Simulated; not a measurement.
## Time and memory for CrH12Cl3O6

```yaml
crystal:
  lattice:
    - [6.0135, 3.4718958438, 3.9003333333]
    - [-6.0135, 3.4718958438, 3.9003333333]
    - [0.0, -6.9437916875, 3.9003333333]
  atoms:
    - { symbol: Cr, position: [0.0, 0.0, 0.0], spin: 3.0 }
    - { symbol: Cr, position: [0.5, 0.5, 0.5], spin: 3.0 }
    - { symbol: H, position: [0.2972689603, 0.0923645762, 0.8874622455] }
    - { symbol: H, position: [0.8874622455, 0.2972689603, 0.0923645762] }
    - { symbol: H, position: [0.0923645762, 0.8874622455, 0.2972689603] }
    - { symbol: H, position: [0.6125377545, 0.4076354238, 0.2027310397] }
    - { symbol: H, position: [0.4076354238, 0.2027310397, 0.6125377545] }
    - { symbol: H, position: [0.2027310397, 0.6125377545, 0.4076354238] }
    - { symbol: H, position: [0.7027310397, 0.9076354238, 0.1125377545] }
    - { symbol: H, position: [0.1125377545, 0.7027310397, 0.9076354238] }
    - { symbol: H, position: [0.9076354238, 0.1125377545, 0.7027310397] }
    - { symbol: H, position: [0.3874622455, 0.5923645762, 0.7972689603] }
    - { symbol: H, position: [0.5923645762, 0.7972689603, 0.3874622455] }
    - { symbol: H, position: [0.7972689603, 0.3874622455, 0.5923645762] }
    - { symbol: H, position: [0.2210486556, 0.2646751605, 0.9581552661] }
    - { symbol: H, position: [0.9581552661, 0.2210486556, 0.2646751605] }
    - { symbol: H, position: [0.2646751605, 0.9581552661, 0.2210486556] }
    - { symbol: H, position: [0.5418447339, 0.2353248395, 0.2789513444] }
    - { symbol: H, position: [0.2353248395, 0.2789513444, 0.5418447339] }
    - { symbol: H, position: [0.2789513444, 0.5418447339, 0.2353248395] }
    - { symbol: H, position: [0.7789513444, 0.7353248395, 0.0418447339] }
    - { symbol: H, position: [0.0418447339, 0.7789513444, 0.7353248395] }
    - { symbol: H, position: [0.7353248395, 0.0418447339, 0.7789513444] }
    - { symbol: H, position: [0.4581552661, 0.7646751605, 0.7210486556] }
    - { symbol: H, position: [0.7646751605, 0.7210486556, 0.4581552661] }
    - { symbol: H, position: [0.7210486556, 0.4581552661, 0.7646751605] }
    - { symbol: Cl, position: [0.5231993157, 0.9768006843, 0.25] }
    - { symbol: Cl, position: [0.25, 0.5231993157, 0.9768006843] }
    - { symbol: Cl, position: [0.9768006843, 0.25, 0.5231993157] }
    - { symbol: Cl, position: [0.4768006843, 0.0231993157, 0.75] }
    - { symbol: Cl, position: [0.75, 0.4768006843, 0.0231993157] }
    - { symbol: Cl, position: [0.0231993157, 0.75, 0.4768006843] }
    - { symbol: O, position: [0.209710822, 0.1372105255, 0.952597642] }
    - { symbol: O, position: [0.952597642, 0.209710822, 0.1372105255] }
    - { symbol: O, position: [0.1372105255, 0.952597642, 0.209710822] }
    - { symbol: O, position: [0.547402358, 0.3627894745, 0.290289178] }
    - { symbol: O, position: [0.3627894745, 0.290289178, 0.547402358] }
    - { symbol: O, position: [0.290289178, 0.547402358, 0.3627894745] }
    - { symbol: O, position: [0.790289178, 0.8627894745, 0.047402358] }
    - { symbol: O, position: [0.047402358, 0.790289178, 0.8627894745] }
    - { symbol: O, position: [0.8627894745, 0.047402358, 0.790289178] }
    - { symbol: O, position: [0.452597642, 0.6372105255, 0.709710822] }
    - { symbol: O, position: [0.6372105255, 0.709710822, 0.452597642] }
    - { symbol: O, position: [0.709710822, 0.452597642, 0.6372105255] }
magnetization:
  spin_polarized: true
kpoints:
  mp_grid: { grid: [3, 3, 3] }
scf:
  occupations: { method: fermi_dirac, width: 0.02 }
hamiltonian:
  xc: r2scan
  pseudopotentials: { kind: paw }
output:
  forces: true
  stress: true
  populations: true
  efg:
    quadrupole_moments_barn: { Cr: -0.15, H: 0.00285783, Cl: -0.08112, O: -0.02558 }
    contact_densities: true
```

```sh
dft run input.yaml --threads 4 --pin off --max-ram 8192MiB --backend cpu --events-out ev --progress --plain --runs-dir out
```

It runs on 4 threads of Arm Neoverse V1 (aarch64; 8 cores open to the job, memory cap 8.0 GiB, no GPU), a shared host with a load of 0.7 a core.

**Question.** How much time and memory should be set aside?

**Answer.** About 86 s of wall time (5.5 min of CPU time) and 3.1 GiB. The run holds 166 valence electrons in 130 bands, about 12351 plane waves a k-point and 6 irreducible k-points, and took 16 SCF iterations. Times on a shared host vary by tens of per cent.
